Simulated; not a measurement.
input.yaml

```yaml
crystal:
  lattice:
    - [3.8421219435, 0.0, 0.0]
    - [-1.9210609718, 3.3273752075, 0.0]
    - [0.0, 0.0, 13.1200951906]
  atoms:
    - { symbol: Nd, position: [1.0, 1.0, 0.0], spin: 3.946 }
    - { symbol: Nd, position: [1.0, 1.0, 0.5], spin: 3.946 }
    - { symbol: Nd, position: [0.3333333333, 0.6666666667, 0.75], spin: -3.856 }
    - { symbol: Nd, position: [0.6666666667, 0.3333333333, 0.25], spin: -3.856 }
hamiltonian:
  xc: r2scan
  pseudopotentials:
    kind: paw
    paw:
      Nd: "pseudopotentials/Nd.paw"
basis:
  ecutwfc: 500
  fft_grid_basis: typed
kpoints:
  mp_grid: { grid: [13, 13, 4], shift: [0, 0, 0] }
magnetization:
  spin_polarized: true
scf:
  occupations: { method: fermi_dirac, width: 0.05 }
output:
  stress: true
```

Terminal output

```
band count auto-derived: 59 (N_el = 56.0; filled up to band 28; 43 by the electrons, moments and atoms)
Engine: dft, x86_64-unknown-linux-gnu
Pseudopotentials: kind: paw
Pseudopotential: Nd, paw, valence charge 14, recommended cutoff 500 eV (meta_gga) 
Functional definition: r2SCAN
  parameter k0 = 0.174
  parameter k1 = 0.065
  parameter a1 = 4.9479
  exchange = r2scan_x(k0 = k0, k1 = k1, a1 = a1)
  correlation = r2scan_c
Crystal: 4 atoms, lattice volume = 167.730 Å³
Basis set: ecut = 500 eV, 4169 PW (Γ), exchange–correlation on 120×120×384 points (64 copies of the dense FFT grid, shifted against one another)
Bands: 59, of which v1, the nominal top of the filled ones, is band 28 counted from 1 (27 counted from 0)
Symmetry: 24 space group operations
Space group: P63/mmc (ITA 194), of the structure as read, at distance tolerance 5.5e-5 Å
Magnetic group: BNS 194.263 (UNI 1493), of the structure as read, at distance tolerance 5.5e-5 Å
k-points: 63 of 676
Non-local potential: Nd, projectors of the file, l = 0: 3, l = 1: 2, l = 2: 2, l = 3: 3
PAW form: soft (Blöchl's): semilocal exchange-correlation on the pseudo side does not see the compensation charge
PAW frozen core: Nd, regenerated for the run's functional (the file was generated under x = pbe(κ = 0.804, μ = 0.2195149727645171), c = pbe(β = 0.06672455060314922))
PAW one-centre angular grid: Nd, 2702 points (default); XC on 224 Gauss nodes
Initial density: superposition of atomic densities (chi_scale 0.1, normalization cell)
Starting moments: Σ|m| = 15.604 μB on 4 of 4 sites
Initial wavefunctions: pseudopotential atomic-orbital guess
Functional: x = r2scan, c = r2scan; τ floored in thin density (d = 2e-4 eV/Å³)
iter 1 solved again at ethr=8.38e-5 eV; its pass at ethr=3.10e-3 eV (dr2=4.69e-2 eV) is discarded
SCF iter   1: F=—  HF=-29369.557823 eV  |F-HF|=—  |Δ(HF+E_count)|=         —  Δρ=4.98e-2 (↑4.97e-2 ↓4.98e-2)  dr2=5.17e-2  dr2_τ=6.80e-3  dr2_m=3.79e0  M=0.074 μB ∫|m|=15.282 μB  β_m=0.39  ethr=8.38e-5  ⟨swp⟩=4.8  Hψ=43128  notcnv=0
Mixer restart at iter 1: flushing history
spin=Collinear: Kerker preconditioning applied to the charge; magnetization (m = ρ↑ − ρ↓) channel mixes plain (no charge-response kernel on spin).
...
SCF iter  16: F=—  HF=-29380.502393 eV  |F-HF|=—  |Δ(HF+E_count)|=   1.01e-3  Δρ=4.84e-4 (↑4.84e-4 ↓4.57e-4)  dr2=9.04e-5  dr2_τ=1.77e-6  dr2_m=3.19e-4  M=0.155 μB ∫|m|=17.217 μB  β_m=0.30  ethr=3.56e-7  ⟨swp⟩=2.1  Hψ=10795  notcnv=0  defer=2408  κ⁻¹=5.1e-6(r=8)
SCF iter  17: F=—  HF=-29380.501254 eV  |F-HF|=—  |Δ(HF+E_count)|=   1.14e-3  Δρ=4.81e-4 (↑4.81e-4 ↓4.56e-4)  dr2=1.03e-4  dr2_τ=1.61e-6  dr2_m=3.17e-4  M=0.121 μB ∫|m|=17.195 μB  β_m=0.30  ethr=1.61e-7  ⟨swp⟩=2.6  Hψ=10944  notcnv=0  defer=2408  κ⁻¹=1.7e-5(r=8)
SCF iter  18: F=—  HF=-29380.500493 eV  |F-HF|=—  |Δ(HF+E_count)|=   7.61e-4  Δρ=4.83e-4 (↑4.83e-4 ↓4.57e-4)  dr2=1.10e-4  dr2_τ=1.64e-6  dr2_m=3.22e-4  M=0.099 μB ∫|m|=17.182 μB  β_m=0.30  ethr=1.61e-7  ⟨swp⟩=2.0  Hψ=9329  notcnv=0  defer=2408  κ⁻¹=4.0e-5(r=8)
SCF iter  19: F=—  HF=-29380.503364 eV  |F-HF|=—  |Δ(HF+E_count)|=   2.87e-3  Δρ=4.80e-4 (↑4.80e-4 ↓4.53e-4)  dr2=1.32e-4  dr2_τ=1.86e-6  dr2_m=3.11e-4  M=0.178 μB ∫|m|=17.233 μB  β_m=0.30  ethr=1.61e-7  ⟨swp⟩=3.1  Hψ=12471  notcnv=0  defer=2404  κ⁻¹=6.0e-4(r=8)
SCF iter  20: F=—  HF=-29380.504015 eV  |F-HF|=—  |Δ(HF+E_count)|=   6.51e-4  Δρ=4.86e-4 (↑4.86e-4 ↓4.51e-4)  dr2=1.28e-4  dr2_τ=1.82e-6  dr2_m=3.12e-4  M=0.197 μB ∫|m|=17.244 μB  β_m=0.46  ethr=1.61e-7  ⟨swp⟩=2.0  Hψ=9538  notcnv=0  defer=2402  κ⁻¹=2.0e-3(r=8)
SCF iter  21: F=—  HF=-29380.497035 eV  |F-HF|=—  |Δ(HF+E_count)|=   6.98e-3  Δρ=4.85e-4 (↑4.85e-4 ↓4.74e-4)  dr2=1.79e-4  dr2_τ=2.88e-6  dr2_m=3.32e-4  M=0.002 μB ∫|m|=17.116 μB  β_m=0.37  ethr=1.61e-7  ⟨swp⟩=4.0  Hψ=14608  notcnv=0  defer=2408  κ⁻¹=2.2e-3(r=8)
SCF iter  22: F=—  HF=-29380.507964 eV  |F-HF|=—  |Δ(HF+E_count)|=         —  Δρ=4.97e-4 (↑4.97e-4 ↓4.56e-4)  dr2=1.90e-4  dr2_τ=2.58e-6  dr2_m=3.27e-4  M=0.281 μB ∫|m|=17.300 μB  β_m=0.42  ethr=1.61e-7  ⟨swp⟩=4.3  Hψ=17248  notcnv=0  defer=2420
Mixer restart at iter 22: flushing history
SCF iter  23: F=—  HF=-29380.509751 eV  |F-HF|=—  |Δ(HF+E_count)|=   1.79e-3  Δρ=4.76e-4 (↑4.76e-4 ↓4.55e-4)  dr2=2.09e-4  dr2_τ=1.77e-6  dr2_m=3.05e-4  M=0.326 μB ∫|m|=17.326 μB  β_m=0.52  ethr=1.61e-7  ⟨swp⟩=2.5  Hψ=10823  notcnv=0  defer=2419  κ⁻¹=1.0e0(r=1)
SCF iter  24: F=—  HF=-29380.511486 eV  |F-HF|=—  |Δ(HF+E_count)|=         —  Δρ=4.68e-4 (↑4.68e-4 ↓4.63e-4)  dr2=2.76e-4  dr2_τ=2.44e-6  dr2_m=2.96e-4  M=0.371 μB ∫|m|=17.353 μB  β_m=0.70  ethr=1.61e-7  ⟨swp⟩=2.5  Hψ=10649  notcnv=0  defer=2422
Mixer restart at iter 24: flushing history
SCF iter  25: F=—  HF=-29380.514383 eV  |F-HF|=—  |Δ(HF+E_count)|=         —  Δρ=4.83e-4 (↑4.62e-4 ↓4.83e-4)  dr2=4.27e-4  dr2_τ=4.28e-6  dr2_m=2.85e-4  M=0.446 μB ∫|m|=17.398 μB  β_m=0.92  ethr=1.61e-7  ⟨swp⟩=3.1  Hψ=12293  notcnv=0  defer=2425
Mixer restart at iter 25: flushing history
SCF iter  26: F=—  HF=-29380.518151 eV  |F-HF|=—  |Δ(HF+E_count)|=   3.77e-3  Δρ=5.14e-4 (↑4.65e-4 ↓5.14e-4)  dr2=6.98e-4  dr2_τ=7.90e-6  dr2_m=2.74e-4  M=0.544 μB ∫|m|=17.459 μB  β_m=0.30  ethr=1.61e-7  ⟨swp⟩=3.2  Hψ=13099  notcnv=0  defer=2426  κ⁻¹=1.0e0(r=1)
SCF iter  27: F=—  HF=-29380.504348 eV  |F-HF|=—  |Δ(HF+E_count)|=   1.38e-2  Δρ=4.89e-4 (↑4.89e-4 ↓4.54e-4)  dr2=5.83e-5  dr2_τ=1.40e-6  dr2_m=3.31e-4  M=0.185 μB ∫|m|=17.240 μB  β_m=0.30  ethr=1.61e-7  ⟨swp⟩=4.4  Hψ=17441  notcnv=0  defer=2403  κ⁻¹=6.7e-4(r=2)
SCF iter  28: F=—  HF=-29380.504238 eV  |F-HF|=—  |Δ(HF+E_count)|=   1.10e-4  Δρ=4.91e-4 (↑4.91e-4 ↓4.52e-4)  dr2=6.53e-5  dr2_τ=1.41e-6  dr2_m=3.31e-4  M=0.182 μB ∫|m|=17.238 μB  β_m=0.30  ethr=1.04e-7  ⟨swp⟩=1.1  Hψ=7914  notcnv=0  defer=2397  κ⁻¹=5.4e-4(r=3)
SCF iter  29: F=—  HF=-29380.506705 eV  |F-HF|=—  |Δ(HF+E_count)|=   2.47e-3  Δρ=4.88e-4 (↑4.88e-4 ↓4.48e-4)  dr2=1.06e-4  dr2_τ=1.57e-6  dr2_m=3.21e-4  M=0.247 μB ∫|m|=17.279 μB  β_m=0.58  ethr=1.04e-7  ⟨swp⟩=3.1  Hψ=12324  notcnv=0  defer=2395  κ⁻¹=1.8e-4(r=4)
SCF iter  30: F=—  HF=-29380.512503 eV  |F-HF|=—  |Δ(HF+E_count)|=   5.80e-3  Δρ=5.06e-4 (↑5.06e-4 ↓4.54e-4)  dr2=2.79e-4  dr2_τ=3.68e-6  dr2_m=3.24e-4  M=0.396 μB ∫|m|=17.376 μB  β_m=0.48  ethr=1.04e-7  ⟨swp⟩=3.9  Hψ=14393  notcnv=0  defer=2406  κ⁻¹=6.0e-5(r=5)
SCF iter  31: F=—  HF=-29380.497271 eV  |F-HF|=—  |Δ(HF+E_count)|=   1.52e-2  Δρ=4.94e-4 (↑4.48e-4 ↓4.94e-4)  dr2=1.01e-4  dr2_τ=2.89e-6  dr2_m=3.23e-4  M=0.006 μB ∫|m|=17.110 μB  β_m=0.30  ethr=1.04e-7  ⟨swp⟩=4.9  Hψ=19147  notcnv=0  defer=2400  κ⁻¹=4.9e-5(r=6)
Error: SIGTERM received: cancelled by the caller after 31 completed SCF iterations
```

The calculation hadn't finished when its time ran out.

With an open f shell the SCF can settle in more than one state.

Time and hardware: the r2SCAN equation of state behind this (4 atoms in its input) was stopped at its time limit after 11 min of wall time on 4 threads (processor not recorded). The program was a development build.
